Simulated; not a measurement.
# EuSnP: the cost of one run

Method: DFT PBE, scalar-relativistic, plane waves, PAW.

1 further run of the same task is left out (set aside as unsound or not needed). Runs told in other sessions of the task aren't counted.

### Step 1. The structure to begin with

The cell holds 25 atoms (Eu8P9Sn8): a = 8.541 Å, b = 8.541 Å, c = 8.730 Å, α = 90.00°, β = 90.00°, γ = 90.00°.

As a file:

```cif
data_structure
_symmetry_space_group_name_H-M 'P 1'
_symmetry_Int_Tables_number 1
_cell_length_a 8.5414
_cell_length_b 8.5414
_cell_length_c 8.7304
_cell_angle_alpha 90.000
_cell_angle_beta 90.000
_cell_angle_gamma 90.000
_cell_volume 636.93
loop_
_atom_site_label
_atom_site_type_symbol
_atom_site_fract_x
_atom_site_fract_y
_atom_site_fract_z
_atom_site_occupancy
Eu1 Eu 0.25000 0.00000 0.66811 1
Eu2 Eu 0.25000 0.50000 0.66811 1
Eu3 Eu 0.75000 0.00000 0.66811 1
Eu4 Eu 0.75000 0.50000 0.66811 1
Eu5 Eu 0.50000 0.25000 0.33189 1
Eu6 Eu 0.50000 0.75000 0.33189 1
Eu7 Eu 0.99373 0.25105 0.33244 1
Eu8 Eu 0.00619 0.75631 0.32955 1
Sn1 Sn 0.25000 0.50000 0.04862 1
Sn2 Sn 0.24308 0.00016 0.05873 1
Sn3 Sn 0.75000 0.50000 0.04862 1
Sn4 Sn 0.76375 0.99501 0.05033 1
Sn5 Sn 0.50000 0.25000 0.95138 1
Sn6 Sn 0.50000 0.75000 0.95138 1
Sn7 Sn 0.00000 0.25000 0.95138 1
Sn8 Sn 0.00000 0.75000 0.95138 1
P1 P 0.25000 0.50000 0.33689 1
P2 P 0.25640 0.99504 0.34364 1
P3 P 0.75000 0.50000 0.33689 1
P4 P 0.75136 0.00867 0.33684 1
P5 P 0.00000 0.25000 0.66311 1
P6 P 0.00000 0.75000 0.66311 1
P7 P 0.50000 0.25000 0.66311 1
P8 P 0.50000 0.75000 0.66311 1
P9 P 0.99378 0.98832 0.19216 1
```

The host was relaxed before at PBE: a = 4.271 Å, b = 4.271 Å, c = 8.730 Å, α = 90.00°, β = 90.00°, γ = 90.00° (conventional cell), 26.539 Å³/atom.

Places, in fractions of the supercell: P as an interstitial at (0.000, 0.000, 0.194). Its neighbours start displaced at random, with a spread of 0.05 Å in each coordinate.

### Step 2. The perfect crystal in the supercell of 24 atoms

The input, input.yaml:

```yaml
crystal:
  lattice:
    - [8.5413947296, 0.0, 0.0]
    - [0.0, 8.5413947296, 0.0]
    - [0.0, 0.0, 8.7304013852]
  atoms:
    - { symbol: Eu, position: [0.25, 0.0, 0.6681148422], spin: 7.28 }
    - { symbol: Eu, position: [0.25, 0.5, 0.6681148422], spin: 7.28 }
    - { symbol: Eu, position: [0.75, 0.0, 0.6681148422], spin: 7.28 }
    - { symbol: Eu, position: [0.75, 0.5, 0.6681148422], spin: 7.28 }
    - { symbol: Eu, position: [0.5, 0.25, 0.3318851578], spin: 7.28 }
    - { symbol: Eu, position: [0.5, 0.75, 0.3318851578], spin: 7.28 }
    - { symbol: Eu, position: [0.0, 0.25, 0.3318851578], spin: 7.28 }
    - { symbol: Eu, position: [0.0, 0.75, 0.3318851578], spin: 7.28 }
    - { symbol: Sn, position: [0.25, 0.5, 0.0486234656] }
    - { symbol: Sn, position: [0.25, 0.0, 0.0486234656] }
    - { symbol: Sn, position: [0.75, 0.5, 0.0486234656] }
    - { symbol: Sn, position: [0.75, 0.0, 0.0486234656] }
    - { symbol: Sn, position: [0.5, 0.25, 0.9513765344] }
    - { symbol: Sn, position: [0.5, 0.75, 0.9513765344] }
    - { symbol: Sn, position: [0.0, 0.25, 0.9513765344] }
    - { symbol: Sn, position: [0.0, 0.75, 0.9513765344] }
    - { symbol: P, position: [0.25, 0.5, 0.3368858448] }
    - { symbol: P, position: [0.25, 0.0, 0.3368858448] }
    - { symbol: P, position: [0.75, 0.5, 0.3368858448] }
    - { symbol: P, position: [0.75, 0.0, 0.3368858448] }
    - { symbol: P, position: [0.0, 0.25, 0.6631141552] }
    - { symbol: P, position: [0.0, 0.75, 0.6631141552] }
    - { symbol: P, position: [0.5, 0.25, 0.6631141552] }
    - { symbol: P, position: [0.5, 0.75, 0.6631141552] }
basis:
  ecutwfc: 420
  xc_grid: 2
kpoints:
  mp_grid: { grid: [3, 3, 3], shift: [0.0, 0.0, 0.0] }
hamiltonian:
  xc: pbe
scf:
  occupations: { method: gaussian, width: 0.05 }
  lower_state_search: "off"
output:
  forces: true
  stress: true
  eigenvalues: true
  populations: true
magnetization:
  spin_polarized: true
```

Run with:

```console
$ dft run input.yaml --threads 8 --pin off --max-ram 14336MiB --backend cpu --events-out ev --progress --plain --runs-dir out
```

What time and memory should one allow on 8 threads of Arm Neoverse V2, shared host?

About 41 s, with a peak of 4.6 GiB.
